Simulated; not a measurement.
**The honeycomb SiC monolayer under a gate**

Aim: charge, voltage and capacitance of the honeycomb SiC monolayer in a field-effect set-up.

Main program and level: unnamed code; plane-wave DFT, PBE-D3(BJ), built-in PAW, in the first sound run; inputs show where later runs differ.

### Step 1. The starting structure

The cell holds 2 atoms: 1 C and 1 Si. Cell: a = 3.100 Å, b = 3.100 Å, c = 31.000 Å, α = 90.0°, β = 90.0°, γ = 120.0°. Vacuum lies along c.

### Step 2. Relaxation

The starting cell is a guess, so the in-plane lattice and the atoms are relaxed first, with the slab cut off from its images along the normal.

File input.yaml:

```yaml
crystal:
  lattice:
    - [3.1, 0.0, 0.0]
    - [-1.55, 2.6846787517, 0.0]
    - [0.0, 0.0, 31.0]
  atoms:
    - { symbol: C, position: [0.6666666667, 0.3333333333, 0.5] }
    - { symbol: Si, position: [0.3333333333, 0.6666666667, 0.5] }
  periodic: [true, true, false]
kpoints:
  mp_grid: { grid: [12, 12, 1] }
hamiltonian:
  xc: pbe
  dispersion: d3bj
scf:
  occupations: { method: fermi_dirac, width: 0.05 }
  convergence: { dr2_threshold: 1.0e-09 }
relax:
  f_tol: 0.004
  max_steps: 90
  cell: {}
output:
  write_potential: true
  write_density: true
  volumetric_format: npy
```

Launch:

```bash
$ dft run input.yaml --threads 4 --pin off --max-ram 8192MiB --backend cpu --events-out ev --progress --plain --runs-dir out
```

Numbers of over 12 decimals in the logs are rounded to 6 here.

What it wrote:

```text
Warning: relax.cell: scf.convergence.dr2_threshold = 1e-9 eV is looser than the 2e-10 eV advised for a relaxation that steers and ends on the stress (1e-10 eV for each atom of the cell: 2). What an SCF threshold leaves in a stress goes as its square root, and in the free energy as the threshold itself, and one threshold admits the most on a small cell: [figures from the program's tests cut] Set scf.convergence.dr2_threshold to 2e-10 eV or tighter. The threshold is an SCF's pass mark: one that does not reach it within its budget of iterations ends unconverged, or closes short of it on a stop that the run arms, and scf.convergence.dr2_threshold's page says what that costs each kind of run
Engine: dft, aarch64-unknown-linux-gnu
Pseudopotentials: kind: paw
Pseudopotential: C, paw, valence charge 4, recommended cutoff 420 eV (normal), C.paw
Pseudopotential: Si, paw, valence charge 4, recommended cutoff 420 eV (normal), Si.paw
Functional definition: PBE
  parameter kappa = 0.804
  parameter beta = 0.066725
  exchange = pbe_x(kappa = kappa, mu = beta*pi^2/3)
  correlation = pbe_c(beta = beta)
Crystal: 2 atoms, lattice volume = 257.998 Å³
Basis set: ecut = 420 eV, 4999 PW (Γ), exchange–correlation on 48×48×432 points (8 copies of the dense FFT grid, shifted against one another)
Bands: 8, of which v1, the nominal top of the filled ones, is band 4 counted from 1 (3 counted from 0)
Symmetry: 12 space group operations
Space group: P-6m2 (ITA 187), of the structure as read, at distance tolerance 6.4e-5 Å
k-points: 19 of 144 (time reversal used)
Non-local potential: C, projectors of the file, l = 0: 2, l = 1: 2, l = 2: 1
Non-local potential: Si, projectors of the file, l = 0: 2, l = 1: 2, l = 2: 2
PAW form: soft (Blöchl's): semilocal exchange-correlation on the pseudo side does not see the compensation charge
PAW one-centre angular grid: C, 110 points (default); XC on 64 Gauss nodes
PAW one-centre angular grid: Si, 110 points (default); XC on 64 Gauss nodes
Initial density: superposition of atomic densities (neutral atoms: chi_scale 0, normalization atom), corrected by the library's trained network
Initial wavefunctions: pseudopotential atomic-orbital guess
Functional: x = pbe(κ = 0.804, μ = 0.219515), c = pbe(β = 0.066725)
SCF iter   1: F=—  HF=-886.394463 eV  |F-HF|=—  |Δ(HF+E_count)|=         —  Δρ=9.68e-4  dr2=2.40e-3  ethr=1.77e-3  ⟨swp⟩=9.9  Hψ=1910  notcnv=0
preconditioner: auto → none  [insulator: Δε(μ)=2.531 eV  Ē_g=11.337 eV  σ=0.050 eV  W_gap=1.00  n_scr=14 (ndim 8)  ℏωp=6.5 eV  f_vac=0.833  D(μ)=0.00/eV (n_scr^D=0)  ε∞_Penn≈1.3]
SCF iter   2: F=—  HF=-886.395308 eV  |F-HF|=—  |Δ(HF+E_count)|=   8.46e-4  Δρ=4.47e-4  dr2=5.79e-4  ethr=3.00e-5  ⟨swp⟩=3.2  Hψ=503  notcnv=0
SCF iter   3: F=—  HF=-886.395815 eV  |F-HF|=—  |Δ(HF+E_count)|=   5.06e-4  Δρ=3.23e-4  dr2=3.10e-4  ethr=7.24e-6  ⟨swp⟩=2.4  Hψ=305  notcnv=0
SCF iter   4: F=—  HF=-886.395792 eV  |F-HF|=—  |Δ(HF+E_count)|=   2.30e-5  Δρ=6.49e-5  dr2=7.90e-6  ethr=3.87e-6  ⟨swp⟩=3.4  Hψ=333  notcnv=0
SCF iter   5: F=—  HF=-886.395839 eV  |F-HF|=—  |Δ(HF+E_count)|=   4.71e-5  Δρ=1.63e-5  dr2=5.44e-7  ethr=9.87e-8  ⟨swp⟩=2.5  Hψ=287  notcnv=0
SCF iter   6: F=—  HF=-886.395859 eV  |F-HF|=—  |Δ(HF+E_count)|=   1.99e-5  Δρ=2.22e-6  dr2=1.38e-8  ethr=6.80e-9  ⟨swp⟩=3.1  Hψ=282  notcnv=0
SCF iter   7: F=—  HF=-886.395859 eV  |F-HF|=—  |Δ(HF+E_count)|=   1.49e-8  Δρ=5.38e-7  dr2=1.09e-9  ethr=1.72e-10  ⟨swp⟩=3.0  Hψ=265  notcnv=0
SCF iter   8: F=-886.395859 eV  HF=-886.395859 eV  |F-HF|=1.61e-11  |Δ(HF+E_count)|=   1.02e-9  Δρ=8.92e-8  dr2=3.17e-11  ethr=1.25e-11  ⟨swp⟩=10.1  Hψ=894  notcnv=0
SCF 1 converged in 8 iterations: F = -886.395859 eV  dr2 = 3.17e-11
  greatest PAW one-centre occupation: 0.651 electrons in one spin orbital (limit 2), on the C atom at site 0 (counted from 0), in its partial waves of l = 0
relax step   1: F+E_penalty+E_count = -886.39585887 eV  Δ(F+E_penalty+E_count) = +0.000e0 eV  max|allowed force component| = 3.701e-16 eV/Å  Δτ_max = 0.0000 Å  P = -0.641 N/m  Ω = 257.998 Å³  fix = [c, alpha, beta]  reactions: c -0.000 N/m  (8 SCF iters, accepted)
Crystal: 2 atoms, lattice volume = 257.340 Å³
Basis set: ecut = 420 eV, 4975 PW (Γ), exchange–correlation on 48×48×432 points (8 copies of the dense FFT grid, shifted against one another)
Initial density: handed on by an earlier stage of this run
Initial wavefunctions: those handed on with the density
iter 1 solved again at ethr=4.09e-6 eV; its pass at ethr=3.10e-3 eV (dr2=3.27e-4 eV) is discarded
SCF iter   1: F=—  HF=-886.396655 eV  |F-HF|=—  |Δ(HF+E_count)|=         —  Δρ=2.92e-4  dr2=3.27e-4  ethr=4.09e-6  ⟨swp⟩=1.6  Hψ=1226  notcnv=0
preconditioner: auto → none  [insulator: Δε(μ)=2.557 eV  Ē_g=11.353 eV  σ=0.050 eV  W_gap=1.00  n_scr=14 (ndim 8)  ℏωp=6.5 eV  f_vac=0.832  D(μ)=0.00/eV (n_scr^D=0)  ε∞_Penn≈1.3]
SCF iter   2: F=—  HF=-886.396568 eV  |F-HF|=—  |Δ(HF+E_count)|=   8.68e-5  Δρ=1.32e-4  dr2=4.56e-5  ethr=4.09e-6  ⟨swp⟩=2.1  Hψ=242  notcnv=0
SCF iter   3: F=—  HF=-886.396585 eV  |F-HF|=—  |Δ(HF+E_count)|=   1.63e-5  Δρ=2.95e-5  dr2=1.62e-6  ethr=5.71e-7  ⟨swp⟩=2.8  Hψ=261  notcnv=0
SCF iter   4: F=—  HF=-886.396586 eV  |F-HF|=—  |Δ(HF+E_count)|=   1.32e-6  Δρ=5.95e-6  dr2=4.37e-8  ethr=2.02e-8  ⟨swp⟩=2.8  Hψ=261  notcnv=0
SCF iter   5: F=—  HF=-886.396605 eV  |F-HF|=—  |Δ(HF+E_count)|=   1.92e-5  Δρ=1.30e-6  dr2=5.63e-9  ethr=5.47e-10  ⟨swp⟩=3.1  Hψ=278  notcnv=0
SCF iter   6: F=-886.396605 eV  HF=-886.396605 eV  |F-HF|=5.25e-11  |Δ(HF+E_count)|=   1.21e-9  Δρ=1.88e-7  dr2=9.53e-11  ethr=1.25e-11  ⟨swp⟩=10.8  Hψ=947  notcnv=0
SCF 2 converged in 6 iterations: F = -886.396605 eV  dr2 = 9.53e-11
  greatest PAW one-centre occupation: 0.652 electrons in one spin orbital (limit 2), on the C atom at site 0 (counted from 0), in its partial waves of l = 0
relax step   2: F+E_penalty+E_count = -886.39660522 eV  Δ(F+E_penalty+E_count) = -7.463e-4 eV  max|allowed force component| = 8.512e-16 eV/Å  Δτ_max = 0.0000 Å  P = -0.352 N/m  Ω = 257.340 Å³  energy of the carried Pulay correction = +8.855e-5 eV  fix = [c, alpha, beta]  reactions: c -0.000 N/m  (6 SCF iters, accepted)
Crystal: 2 atoms, lattice volume = 256.542 Å³
iter 1 solved again at ethr=6.06e-6 eV; its pass at ethr=3.10e-3 eV (dr2=4.85e-4 eV) is discarded
SCF iter   1: F=—  HF=-886.397093 eV  |F-HF|=—  |Δ(HF+E_count)|=         —  Δρ=3.56e-4  dr2=4.84e-4  ethr=6.06e-6  ⟨swp⟩=1.6  Hψ=1233  notcnv=0
preconditioner: auto → none  [insulator: Δε(μ)=2.569 eV  Ē_g=11.374 eV  σ=0.050 eV  W_gap=1.00  n_scr=14 (ndim 8)  ℏωp=6.6 eV  f_vac=0.832  D(μ)=0.00/eV (n_scr^D=0)  ε∞_Penn≈1.3]
SCF iter   2: F=—  HF=-886.396963 eV  |F-HF|=—  |Δ(HF+E_count)|=   1.31e-4  Δρ=1.61e-4  dr2=6.67e-5  ethr=6.05e-6  ⟨swp⟩=2.1  Hψ=247  notcnv=0
SCF iter   3: F=—  HF=-886.396974 eV  |F-HF|=—  |Δ(HF+E_count)|=   1.13e-5  Δρ=3.61e-5  dr2=2.45e-6  ethr=8.34e-7  ⟨swp⟩=2.8  Hψ=266  notcnv=0
SCF iter   4: F=—  HF=-886.396973 eV  |F-HF|=—  |Δ(HF+E_count)|=   1.16e-6  Δρ=7.67e-6  dr2=7.57e-8  ethr=3.06e-8  ⟨swp⟩=2.6  Hψ=258  notcnv=0
SCF iter   5: F=—  HF=-886.396993 eV  |F-HF|=—  |Δ(HF+E_count)|=   2.00e-5  Δρ=1.65e-6  dr2=9.12e-9  ethr=9.46e-10  ⟨swp⟩=3.1  Hψ=275  notcnv=0
SCF iter   6: F=-886.396993 eV  HF=-886.396993 eV  |F-HF|=1.01e-10  |Δ(HF+E_count)|=   1.91e-9  Δρ=2.69e-7  dr2=2.05e-10  ethr=1.25e-11  ⟨swp⟩=9.1  Hψ=1066  notcnv=0
SCF 3 converged in 6 iterations: F = -886.396993 eV  dr2 = 2.05e-10
relax step   3: F+E_penalty+E_count = -886.39699269 eV  Δ(F+E_penalty+E_count) = -3.875e-4 eV  max|allowed force component| = 3.793e-16 eV/Å  Δτ_max = 0.0000 Å  P = +0.005 N/m  Ω = 256.542 Å³  energy of the carried Pulay correction = +1.963e-4 eV  fix = [c, alpha, beta]  reactions: c +0.000 N/m  (6 SCF iters, accepted)
Initial wavefunctions: pseudopotential atomic-orbital guess (no wavefunctions were taken with the density)
iter 1 solved again at ethr=1.72e-6 eV; its pass at ethr=3.10e-3 eV (dr2=1.38e-4 eV) is discarded
SCF iter   1: F=—  HF=-886.396749 eV  |F-HF|=—  |Δ(HF+E_count)|=         —  Δρ=7.43e-6  dr2=2.82e-8  ethr=1.72e-6  ⟨swp⟩=4.6  Hψ=2515  notcnv=0
eigensolver tolerance schedule: the retry pair's looser diagonalisation over-reported the residual by 4881.77 of it (diagonalisation noise at an unbounded share of the residual, at the tolerance the schedule requests for it); recorded, not acted on — ethr = c·dr2/N_el stays at c = 1.0e-1
preconditioner: auto → none  [insulator: Δε(μ)=2.555 eV  Ē_g=11.355 eV  σ=0.050 eV  W_gap=1.00  n_scr=14 (ndim 8)  ℏωp=6.6 eV  f_vac=0.832  D(μ)=0.00/eV (n_scr^D=0)  ε∞_Penn≈1.3]
SCF iter   2: F=—  HF=-886.396803 eV  |F-HF|=—  |Δ(HF+E_count)|=   5.45e-5  Δρ=4.05e-6  dr2=1.45e-8  ethr=3.53e-10  ⟨swp⟩=4.8  Hψ=394  notcnv=0
SCF iter   3: F=—  HF=-886.396803 eV  |F-HF|=—  |Δ(HF+E_count)|=   7.20e-9  Δρ=2.39e-6  dr2=1.83e-9  ethr=1.81e-10  ⟨swp⟩=2.7  Hψ=239  notcnv=0
SCF iter   4: F=-886.396803 eV  HF=-886.396803 eV  |F-HF|=9.54e-11  |Δ(HF+E_count)|=   6.83e-9  Δρ=4.09e-7  dr2=1.48e-10  ethr=1.25e-11  ⟨swp⟩=15.1  Hψ=1370  notcnv=0
SCF 4 converged in 4 iterations: F = -886.396803 eV  dr2 = 1.48e-10
relax step   4: F+E_penalty+E_count = -886.39680343 eV  Δ(F+E_penalty+E_count) = +1.893e-4 eV  max|allowed force component| = 3.886e-16 eV/Å  Δτ_max = 0.0000 Å  P = +0.000 N/m  Ω = 256.542 Å³  fix = [c, alpha, beta]  reactions: c +0.000 N/m  stress off target by 3.51e-4 N/m on what of the cell is left free  SCF on the basis re-selected at this cell (its energy is not comparable with the rows above)  (4 SCF iters)
basis re-selected at this cell: Δ(F+E_penalty+E_count) = +1.893e-4 eV, ΔP = -0.005 N/m vs the last step (what re-selecting the basis moved, of the pressure what is left beyond the Pulay correction that the steps carried, after the strain that the cell walked since its last selection, with what the two solves' SCF thresholds leave and, on support functions, any second-order correction that the steps lacked; it is no m [...]
WARN: The input density's exchange-correlation potential varies sharply where the density is thin. Do not read a vacuum level from v_tot or v_xc, or from such a field of the output density. On a cell that repeats whose density bears no net charge and no dipole along the vacuum's axis use v_es (v_loc + v_h of the components); under efield.dipole_correction with no amplitude use v_es + v_field, which holds any external [...]
SCF converged after 4 iterations
Free energy (F): -886.396803 eV
Harris-Foulkes:  -886.396803 eV  (|F-HF|=9.54e-11)
Internal energy: -886.396803 eV  (E = F + TS)
E sigma→0 (E₀):  -886.396803 eV
Fermi energy:    -3.776952 eV
--- Per-component energies (eV) ---
  E_band       = -85.114726
  E_kinetic    = 131.660880
  E_local      = -5120.934466  (includes V_loc(G=0)·N_el)
  E_nonlocal   = 52.755181
  E_hartree    = 2483.524184
  E_xc         = -103.488037
  E_vxc        = -106.498721  (∫ρ·V_xc dr)
  E_paw        = -612.054510  (= ΣΔE_a)
  E_vpaw       = -9.146202  (= ΣTr[D̂ρ^β])
  E_aug_tail   = 0.000015  (compensation charges beyond the density's cutoff)
  E_ewald      = 2282.383966
  E_disp       = -0.244015  (pairwise vdW)
  E_smearing   = -0.000000  (= −TS)
  E_closure    = -0.000000  (closes the sum)
  Σ components = -886.396803   (vs F -886.396803, Δ=0.00e0)
--- Forces (eV/Å), atoms counted from 1 ---
  atom   1  C      0.00000000     0.00000000     0.00000000
  atom   2  Si     0.00000000    -0.00000000    -0.00000000
  max |Σ_I F_I| component: 2.59e-16 eV/Å
--- 2D stress c σ (N/m, compression-positive) ---
        0.000351       0.000000       0.000000
        0.000000       0.000351      -0.000000
        0.000000      -0.000000       0.000000
  P = ½ c Tr σ = 0.0004 N/m
--- Band table (eV; the first three rows and the last of 19) ---
  k-point 0: bands = ["-18.7339", "-8.8029", "-6.3540", "-6.3540", "-1.9576 (-1.9576°)", "-0.3295 (-0.3308°)", "0.1223", "0.3485"]
  k-point 1: bands = ["-18.6193", "-8.6829", "-6.8551", "-6.4900", "-1.7686 (-1.7686°)", "-0.1975 (-0.1985°)", "0.2750", "0.4890"]
  k-point 2: bands = ["-18.2794", "-8.3266", "-8.0579", "-6.8269", "-1.3290 (-1.3290°)", "0.1738 (0.1732°)", "0.6707", "0.8996"]
  k-point 18: bands = ["-15.1782", "-12.2930", "-10.6938", "-5.0282", "-2.4527", "1.8920", "2.2246", "3.8016"]
  ° read free of the cell's end (the report's vacuum.weakly_bound_levels)
--- Relaxed structure (3 steps of the walk, 3 accepted, 1 SCFs on fresh bases) ---
  F+E_penalty+E_count = -886.39680343 eV   max|allowed force component| = 3.886e-16 eV/Å   (the final SCF, on the basis selected at the relaxed cell)
  cell:  # Å, volume = 256.5417 Å³
    - [3.091240, 0, 0]
    - [-1.545620, 2.677093, 0]
    - [0, 0, 31.0]
  atoms:
    - { symbol: C, position: [0.666667, 0.333333, 0.500000] }
    - { symbol: Si, position: [0.333333, 0.666667, 0.500000] }
```

It took 5.2 s on 4 threads of Arm Neoverse V1, shared host; peak memory 0.48 GiB.

Relaxation path:

```
step  energy less that of the first step (eV)  largest force component (eV/Å)  volume (Å³)
   1                                   0.0000                          0.0000       258.00
   2                                  -0.0007                          0.0000       257.34
   3                                  -0.0011                          0.0000       256.54
  4*                                  -0.0009                          0.0000       256.54
```

Relaxation steps marked * repeat the geometry before them on a plane-wave basis chosen anew for their cell, so energy and pressure can jump there.

Forces are held to the 12 operations that the run works with; a distortion that breaks them can't arise in this run.

```
cell as run  before  after  change
      a (Å)   3.100  3.091  -0.3 %
      b (Å)   3.100  3.091  -0.3 %
```

Final coordinates:

```
C Si
1.0
     3.09124    0.00000    0.00000
    -1.54562    2.67709    0.00000
     0.00000    0.00000   31.00000
C Si
1 1
Cartesian
  1.5456 0.8924 15.5000
  0.0000 1.7847 15.5000
```

Numbers from this step:

```
gap on the k-mesh : 2.555 eV
```

The lattice constant a goes from 3.100 to 3.091 Å.

[end of part 1 of 4]

[Logs are printed without paths, hosts, clocks, repeated set-up lines and the standing remarks that a program may print on its own settings, such as how far it seeks lower states.]

[Hosts, paths, dates, database ids (printed as entryN), source tags and the programs' standing remarks are cut or masked in the printed files.]

[Maps of the electrostatic potential energy from the program leave out the sawtooth potential of an applied field or a dipole correction, so their vacuum need not be flat; planar profiles and work functions include it.]
